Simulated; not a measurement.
TiH2Ru: from a trial structure to a relaxed crystal

The calculation used DFT PBE, scalar-relativistic, plane waves, PAW. Cutoff 420 eV, Γ-centred k mesh, Gaussian smearing, no spin polarisation in the final step.

TiH2Ru was placed on the sites of a reported CaFeO2 cell (P4/mmm, No. 123), with Ru in place of Ca, Ti in place of Fe, H in place of O, at a guessed volume.

```
Ti H Ru
1.0
     3.50151    0.00000    0.00000
     0.00000    3.50151    0.00000
     0.00000    0.00000    3.01872
Ti H Ru
1 2 1
Direct
  0.00000 0.00000 0.00000
  0.50000 0.00000 0.00000
  0.00000 0.50000 0.00000
  0.50000 0.50000 0.50000
```

Cell and atoms relax at zero pressure; the relaxation can't lower the symmetry of the start. After a coarse first stage the cell is made exact in the group found at 0.06 Å.

Formation energies are uncorrected and refer to the elements' standard structures at the same level (H₂ as a molecule).

Task: Describe the relaxed structure.

Result: It keeps P4/mmm (No. 123). Conventional cell: a = 3.542 Å, c = 2.822 Å. Ti has 4 H at 1.77 Å; H has 2 Ti at 1.77 Å; Ru has 8 H at 2.26 Å.

Space group P4/mmm (No. 123). a = 3.542 Å, b = 3.542 Å, c = 2.822 Å, α = 90.00°, β = 90.00°, γ = 90.00°
```csv
atom,site,symmetry,x,y,z
Ti,1a,4/mmm,0.0000,0.0000,0.0000
H,2f,mmm.,0.5000,0.0000,0.0000
Ru,1d,4/mmm,0.5000,0.5000,0.5000
```

Task: What are its volume, energy, density and gap?

Result: The volume per atom is 8.85 Å³, the density is 7.08 g/cm³ and the energy over the elements is 0.14 eV/atom. The gap on the 14×14×16 mesh is 0 eV (a metal).

The final run used a 14×14×16 mesh on its 4-atom cell and 0.10 eV smearing. The k mesh leaves about 4 meV/atom of noise in metals. Symmetry constrained the relaxation, so the result can be a saddle point.

Cost: 3 runs of about 1.2 core-minutes in all, on Intel Xeon Platinum 8375C (Ice Lake) (shared hosts).